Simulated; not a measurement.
# Fe4N (Pm-3m): equation of state

One table from this session's results is given with a row withheld; the runs are named, their logs left out.

Method: DFT PBE, scalar-relativistic, plane waves, PAW.

Spin polarisation is switched off on purpose; where the compound carries moments, volume, stiffness and gap are then not the real material's.

### The structure to begin with

The structure is cubic, space group Pm-3m (No. 221). The conventional cell has a = 3.663 Å, b = 3.663 Å, c = 3.663 Å, α = 90.00°, β = 90.00°, γ = 90.00°. Fe (site symmetry 4/mmm) has 2 N at 1.83 Å as nearest neighbours. Fe (site symmetry m-3m) has 12 Fe at 2.59 Å as nearest neighbours. Around N (site symmetry m-3m) lie 6 Fe at 1.83 Å.

As a file:

```xyz
5
Lattice="3.6632 0.0000 0.0000 0.0000 3.6632 0.0000 0.0000 0.0000 3.6632" Properties=species:S:1:pos:R:3 pbc="T T T"
Fe    1.8316    0.0000    0.0000
Fe    0.0000    1.8316    0.0000
Fe    0.0000    0.0000    1.8316
Fe    1.8316    1.8316    1.8316
N     0.0000    0.0000    0.0000
```

An earlier run at PBE left this cell at 9.831 Å³/atom and 0.03 GPa (10×10×10 mesh).

Volume factors to run: 0.980, 1.020, 0.960, 1.040.

Set-up of the first run:

File input.yaml:

```yaml
crystal:
  lattice:
    - [3.6386302086, 0.0, 0.0]
    - [0.0, 3.6386302086, 0.0]
    - [0.0, 0.0, 3.6386302086]
  atoms:
    - { symbol: Fe, position: [0.5, 0.0, 0.0] }
    - { symbol: Fe, position: [0.0, 0.5, 0.0] }
    - { symbol: Fe, position: [0.0, 0.0, 0.5] }
    - { symbol: Fe, position: [0.5, 0.5, 0.5] }
    - { symbol: "N", position: [0.0, 0.0, 0.0] }
basis:
  ecutwfc: 420
  ecutrho_ratio: 4
kpoints:
  mp_grid: { grid: [10, 10, 10] }
hamiltonian:
  xc: pbe
scf:
  occupations: { method: gaussian, width: 0.05 }
output:
  forces: true
  stress: true
  eigenvalues: true
```

Command:

```bash
$ dft run input.yaml --threads 1 --pin off --max-ram 2560MiB --backend cpu --events-out ev --progress --plain --runs-dir out
```

Steps of the session up to this table: Volume × 0.980; At 1.020 of the relaxed volume; Scaling the volume by 0.960; At 1.040 of the relaxed volume.

One of the session's tables, all rows but one given; the rest of the session is left out.

It belongs to the step «Energy and pressure against volume». 

| volume (Å³/atom) | energy (meV/atom) | pressure (GPa) |
| --- | --- | --- |
| 9.438 | 14.78 | 12.54 |
| 9.635 | 3.57 | 5.94 |
| 9.831 | 0.00 | 0.03 |
| 10.028 | ? | ? |
| 10.225 | 12.76 | -9.98 |

Q: Estimate the row for volume (Å³/atom) = 10.028 from the others.

Worked estimate for «energy (meV/atom)». A straight line through the neighbours (9.831, 0.00) and (10.225, 12.76) gives 0.00 + (12.76 − 0.00) × (10.028 − 9.831) / (10.225 − 9.831) = 6.38; a parabola fitted to 3 rows on both sides gives 3.05.

**Answer.** energy (meV/atom): 3.32; pressure (GPa): -5.25. In «energy (meV/atom)» the line misses by +3.06 and the parabola by -0.27.

Cost: 5 of the runs behind this (inputs of 5 atoms) needed 12 s to 2.2 min of wall time each (median 12 s), on one thread of Arm Neoverse N1. The hosts were shared with other jobs. The program was a development build.
